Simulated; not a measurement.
input.yaml

```yaml
crystal:
  lattice:
    - [2.3837985284, 0.0, 0.0]
    - [0.0, 2.3837985284, 0.0]
    - [0.0, 0.0, 3.3759328609]
  atoms:
    - { symbol: Ni, position: [0.0, 0.0, 0.0], spin: -0.611 }
    - { symbol: Ni, position: [0.5, 0.5, 0.5], spin: -0.611 }
hamiltonian:
  xc: lda
  pseudopotentials:
    kind: paw
    paw:
      Ni: "pseudopotentials/Ni.paw"
basis:
  ecutwfc: 420
  fft_grid_basis: typed
kpoints:
  mp_grid: { grid: [21, 21, 15], shift: [0, 0, 0] }
magnetization:
  spin_polarized: true
scf:
  occupations: { method: fermi_dirac, width: 0.05 }
output:
  stress: true
```

and its output:

```
Warning: the record states the generating functional pbe (its physics header spells it `PBE`), which answers neither for hamiltonian.xc's functional nor for the lda family's — results may be inconsistent (PPs are generated against a specific XC)
Engine: dft, aarch64-unknown-linux-gnu
Pseudopotentials: kind: paw
Pseudopotential: Ni, paw, valence charge 18, recommended cutoff 420 eV (normal) 
Functional definition: SPW92
  exchange = slater_x
  correlation = pw_c
Crystal: 2 atoms, lattice volume = 19.184 Å³
Basis set: ecut = 420 eV, 359 PW (Γ)
Bands: 23, of which v1, the nominal top of the filled ones, is band 18 counted from 1 (17 counted from 0)
Symmetry: 32 space group operations
Space group: I4/mmm (ITA 139), of the structure as read, at distance tolerance 2.7e-5 Å
Magnetic group: BNS 139.531 (UNI 1191), of the structure as read, at distance tolerance 2.7e-5 Å
k-points: 528 of 6615
Non-local potential: Ni, projectors of the file, l = 0: 3, l = 1: 2, l = 2: 3, l = 3: 1
PAW form: soft (Blöchl's): semilocal exchange-correlation on the pseudo side does not see the compensation charge
PAW frozen core: Ni, regenerated for the run's functional, and the local potential with it (the file was generated under x = pbe(κ = 0.804, μ = 0.2195149727645171), c = pbe(β = 0.06672455060314922))
PAW one-centre angular grid: Ni, 590 points (default); XC on 64 Gauss nodes
Initial density: superposition of atomic densities (chi_scale 0.1, normalization cell)
Starting moments: Σ|m| = 1.222 μB on 2 of 2 sites
Initial wavefunctions: pseudopotential atomic-orbital guess
Functional: x = slater, c = lda
SCF iter   1: F=—  HF=-11545.081957 eV  |F-HF|=—  |Δ(HF+E_count)|=         —  Δρ=1.24e-1 (↑1.24e-1 ↓3.16e-2)  dr2=2.55e0  dr2_m=4.05e-1  M=-1.552 μB ∫|m|=1.619 μB  β_m=0.30  ethr=3.10e-3  ⟨swp⟩=5.2  Hψ=89319  notcnv=0
Mixer restart at iter 1: flushing history
SCF iter   2: F=—  HF=-11544.435960 eV  |F-HF|=—  |Δ(HF+E_count)|=   6.46e-1  Δρ=2.86e-2 (↑2.76e-2 ↓2.86e-2)  dr2=2.61e-2  dr2_m=1.16e-1  M=-1.434 μB ∫|m|=1.513 μB  β_m=0.32  ethr=3.10e-3  ⟨swp⟩=2.6  Hψ=46876  notcnv=0  defer=125
SCF iter   3: F=—  HF=-11545.326699 eV  |F-HF|=—  |Δ(HF+E_count)|=   8.91e-1  Δρ=2.13e-2 (↑8.04e-3 ↓2.13e-2)  dr2=3.49e-2  dr2_m=1.95e-2  M=-1.345 μB ∫|m|=1.433 μB  β_m=0.49  ethr=7.25e-5  ⟨swp⟩=2.4  Hψ=45259  notcnv=0  defer=123
SCF iter   4: F=—  HF=-11546.385013 eV  |F-HF|=—  |Δ(HF+E_count)|=    1.06e0  Δρ=2.07e-2 (↑2.07e-2 ↓1.25e-2)  dr2=1.15e-1  dr2_m=4.55e-3  M=-1.223 μB ∫|m|=1.325 μB  β_m=0.49  ethr=7.25e-5  ⟨swp⟩=2.7  Hψ=48222  notcnv=0  defer=123
SCF iter   5: F=—  HF=-11546.636732 eV  |F-HF|=—  |Δ(HF+E_count)|=   2.52e-1  Δρ=2.17e-3 (↑2.17e-3 ↓9.33e-4)  dr2=1.27e-4  dr2_m=2.94e-4  M=-1.198 μB ∫|m|=1.301 μB  β_m=0.67  ethr=7.25e-5  ⟨swp⟩=2.5  Hψ=46289  notcnv=0  defer=123
SCF iter   6: F=—  HF=-11546.732440 eV  |F-HF|=—  |Δ(HF+E_count)|=   9.57e-2  Δρ=2.50e-3 (↑2.50e-3 ↓1.19e-3)  dr2=1.52e-3  dr2_m=1.04e-4  M=-1.159 μB ∫|m|=1.266 μB  β_m=0.67  ethr=3.52e-7  ⟨swp⟩=3.1  Hψ=64857  notcnv=0  defer=184
SCF iter   7: F=—  HF=-11546.736790 eV  |F-HF|=—  |Δ(HF+E_count)|=   4.35e-3  Δρ=2.46e-4 (↑2.46e-4 ↓7.30e-5)  dr2=4.86e-6  dr2_m=4.02e-6  M=-1.152 μB ∫|m|=1.259 μB  β_m=0.70  ethr=3.52e-7  ⟨swp⟩=2.2  Hψ=48059  notcnv=0  defer=185
SCF iter   8: F=—  HF=-11546.736796 eV  |F-HF|=—  |Δ(HF+E_count)|=   6.06e-6  Δρ=1.87e-4 (↑1.87e-4 ↓4.36e-5)  dr2=5.35e-6  dr2_m=1.08e-6  M=-1.152 μB ∫|m|=1.259 μB  β_m=0.82  ethr=1.35e-8  ⟨swp⟩=1.4  Hψ=27044  notcnv=0  defer=185
SCF iter   9: F=—  HF=-11546.736800 eV  |F-HF|=—  |Δ(HF+E_count)|=   4.15e-6  Δρ=6.27e-6 (↑6.27e-6 ↓5.56e-6)  dr2=1.70e-8  dr2_m=3.11e-10  M=-1.151 μB ∫|m|=1.259 μB  β_m=0.91  ethr=1.35e-8  ⟨swp⟩=2.0  Hψ=34435  notcnv=0  defer=187
SCF iter  10: F=-11546.736800 eV  HF=-11546.736800 eV  |F-HF|=1.33e-10  |Δ(HF+E_count)|=  2.55e-10  Δρ=1.04e-6 (↑1.04e-6 ↓3.67e-7)  dr2=2.35e-10  dr2_m=2.89e-11  M=-1.151 μB ∫|m|=1.259 μB  ethr=4.73e-11  ⟨swp⟩=2.7  Hψ=94094  notcnv=0
SCF 1 converged in 10 iterations: F = -11546.736800 eV  dr2 = 2.35e-10
SCF converged after 10 iterations
Magnetization: -1.1514 μB (17.4243 up, 18.5757 down)
Absolute magnetization: 1.2601 μB (∫|ρ↑−ρ↓|, with the PAW one-centre terms)
Spin contamination: 0.0063 ħ² per cell (⟨S²⟩ above its minimum at these occupations)
Per-site moments (μB) at R_I (Å): [(-0.5998763307006373, 0.9833168929649999), (-0.5998763307006373, 0.9833168929649999)]
Free energy (F): -11546.736800 eV
Harris-Foulkes:  -11546.736800 eV  (|F-HF|=1.33e-10)
Internal energy: -11546.711136 eV  (E = F + TS)
E sigma→0 (E₀):  -11546.723968 eV
Entropy (-TS):   -0.025664 eV (-12.832 meV/atom)
Fermi energy:    20.770065 eV
--- Per-component energies (eV) ---
  E_band       = -477.036127
  E_kinetic    = 571.214100
  E_local      = -6457.830009  (includes V_loc(G=0)·N_el)
  E_nonlocal   = 1275.262721
  E_hartree    = 2701.642467
  E_xc         = -171.931421
  E_vxc        = -222.623448  (∫ρ·V_xc dr)
  E_paw        = -3123.803879  (= ΣΔE_a)
  E_vpaw       = -1046.343948  (= ΣTr[D̂ρ^β])
  E_aug_tail   = 0.001052  (compensation charges beyond the density's cutoff)
  E_ewald      = -6342.134408
  E_core_change = 0.868241  (= ΣΔE_core)
  E_smearing   = -0.025664  (= −TS)
  E_closure    = -0.000000  (closes the sum)
  Σ components = -11546.736800   (vs F -11546.736800, Δ=0.00e0)
--- Stress (GPa, compression-positive) ---
       12.775801       0.000000       0.000000
        0.000000      12.775801       0.000000
        0.000000       0.000000      12.639264
  P = ⅓ Tr σ = 12.7303 GPa (127.303 kbar)
```

Timing: a run of the calculation behind this (2 atoms in its input) needed 8.9 s of wall time on 4 threads (processor not recorded). The program was a development build.
